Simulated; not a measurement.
An input:

```yaml
crystal:
  lattice:
    - [3.1452283548, 0.0, 0.0]
    - [0.0, 3.1452283548, 0.0]
    - [0.0, 0.0, 3.1452283548]
  atoms:
    - { symbol: Pb, position: [0.0, 0.0, 0.0] }
hamiltonian:
  xc: lda
  pseudopotentials:
    kind: paw
    paw:
      Pb: "pseudopotentials/Pb.paw"
basis:
  ecutwfc: 420
  fft_grid_basis: typed
kpoints:
  mp_grid: { grid: [11, 11, 11], shift: [0, 0, 0] }
magnetization:
  spin_polarized: false
scf:
  occupations: { method: fermi_dirac, width: 0.1 }
  lower_state_search: "off"
output:
  stress: true
  write_density: true
  write_potential: true
  elf: true
  volumetric_format: npy
```

Output

```
Warning: the record states the generating functional pbe (its physics header spells it `PBE`), which answers neither for hamiltonian.xc's functional nor for the lda family's — results may be inconsistent (PPs are generated against a specific XC)
Engine: dft, aarch64-unknown-linux-gnu
Pseudopotentials: kind: paw
Pseudopotential: Pb, paw, valence charge 14, recommended cutoff 420 eV (normal) 
Functional definition: SPW92
  exchange = slater_x
  correlation = pw_c
Crystal: 1 atoms, lattice volume = 31.114 Å³
Basis set: ecut = 420 eV, 619 PW (Γ)
Bands: 11, of which v1, the nominal top of the filled ones, is band 7 counted from 1 (6 counted from 0)
Symmetry: 48 space group operations
Space group: Pm-3m (ITA 221), of the structure as read, at distance tolerance 3.1e-5 Å
k-points: 56 of 1331
Non-local potential: Pb, projectors of the file, l = 0: 2, l = 1: 2, l = 2: 2, l = 3: 2
PAW form: soft (Blöchl's): semilocal exchange-correlation on the pseudo side does not see the compensation charge
PAW frozen core: Pb, regenerated for the run's functional, and the local potential with it (the file was generated under x = pbe(κ = 0.804, μ = 0.2195149727645171), c = pbe(β = 0.06672455060314922))
PAW one-centre angular grid: Pb, 590 points (default); XC on 64 Gauss nodes
Initial density: superposition of atomic densities (neutral atoms: chi_scale 0, normalization atom), corrected by the library's trained network
Initial wavefunctions: pseudopotential atomic-orbital guess
Functional: x = slater, c = lda
SCF iter   1: F=—  HF=-11602.185618 eV  |F-HF|=—  |Δ(HF+E_count)|=         —  Δρ=4.20e-3  dr2=2.90e-3  ethr=1.77e-3  ⟨swp⟩=5.5  Hψ=4045  notcnv=0
SCF iter   2: F=—  HF=-11602.184366 eV  |F-HF|=—  |Δ(HF+E_count)|=   1.25e-3  Δρ=2.47e-3  dr2=1.03e-3  ethr=2.07e-5  ⟨swp⟩=1.2  Hψ=1079  notcnv=0
SCF iter   3: F=—  HF=-11602.184063 eV  |F-HF|=—  |Δ(HF+E_count)|=   3.03e-4  Δρ=6.20e-4  dr2=8.12e-5  ethr=7.35e-6  ⟨swp⟩=2.0  Hψ=948  notcnv=0
SCF iter   4: F=—  HF=-11602.184042 eV  |F-HF|=—  |Δ(HF+E_count)|=   2.03e-5  Δρ=2.10e-4  dr2=1.15e-5  ethr=5.80e-7  ⟨swp⟩=2.0  Hψ=977  notcnv=0
SCF iter   5: F=—  HF=-11602.184038 eV  |F-HF|=—  |Δ(HF+E_count)|=   4.65e-6  Δρ=9.28e-5  dr2=2.04e-6  ethr=8.19e-8  ⟨swp⟩=2.2  Hψ=991  notcnv=0
SCF iter   6: F=—  HF=-11602.184037 eV  |F-HF|=—  |Δ(HF+E_count)|=   9.36e-7  Δρ=2.55e-5  dr2=1.46e-7  ethr=1.46e-8  ⟨swp⟩=2.1  Hψ=912  notcnv=0
SCF iter   7: F=-11602.184037 eV  HF=-11602.184037 eV  |F-HF|=9.50e-10  |Δ(HF+E_count)|=   6.81e-8  Δρ=2.37e-6  dr2=1.06e-9  ethr=7.14e-10  ⟨swp⟩=9.0  Hψ=4257  notcnv=0
SCF 1 converged in 7 iterations: F = -11602.184037 eV  dr2 = 1.06e-9
SCF converged after 7 iterations
Free energy (F): -11602.184037 eV
Harris-Foulkes:  -11602.184037 eV  (|F-HF|=9.50e-10)
Internal energy: -11602.162530 eV  (E = F + TS)
E sigma→0 (E₀):  -11602.173283 eV
Entropy (-TS):   -0.021507 eV (-21.507 meV/atom)
Fermi energy:    9.912774 eV
--- Per-component energies (eV) ---
  E_band       = -48.150893
  E_kinetic    = 290.995167
  E_local      = -1081.255195  (includes V_loc(G=0)·N_el)
  E_nonlocal   = 353.796528
  E_hartree    = 430.375120
  E_xc         = -219.159629
  E_vxc        = -133.632343  (∫ρ·V_xc dr)
  E_paw        = -10103.830511  (= ΣΔE_a)
  E_vpaw       = -338.806396  (= ΣTr[D̂ρ^β])
  E_aug_tail   = 0.000040  (compensation charges beyond the density's cutoff)
  E_ewald      = -1273.006337
  E_core_change = -0.077714  (= ΣΔE_core)
  E_smearing   = -0.021507  (= −TS)
  E_closure    = -0.000000  (closes the sum)
  Σ components = -11602.184037   (vs F -11602.184037, Δ=0.00e0)
--- Stress (GPa, compression-positive) ---
        0.193122       0.000000       0.000000
        0.000000       0.193122       0.000000
        0.000000       0.000000       0.193122
  P = ⅓ Tr σ = 0.1931 GPa (1.931 kbar)
--- Band table (eV; the first three rows and the last of 56) ---
  k-point 0: bands = ["-7.2852", "-7.2852", "-6.5535", "-6.5535", "-6.5535", "-1.7838", "15.1548", "15.1548", "15.1548", "18.4023", "19.7943"]
  k-point 1: bands = ["-7.2820", "-7.2428", "-6.5695", "-6.5695", "-6.5522", "-1.6579", "13.6872", "15.3037", "15.3037", "18.8549", "19.8516"]
  k-point 2: bands = ["-7.2733", "-7.1304", "-6.6123", "-6.6123", "-6.5486", "-1.2793", "11.3344", "15.7306", "15.7306", "19.2008", "20.0237"]
  k-point 55: bands = ["-6.9845", "-6.9828", "-6.9828", "-6.3366", "-6.3366", "5.8673", "10.2353", "10.2353", "10.4196", "15.9320", "16.8002"]
```

Time and hardware: the run behind this needed 1.2 s on 2 threads of Arm Neoverse V1. The host was shared, and the program was a development build.
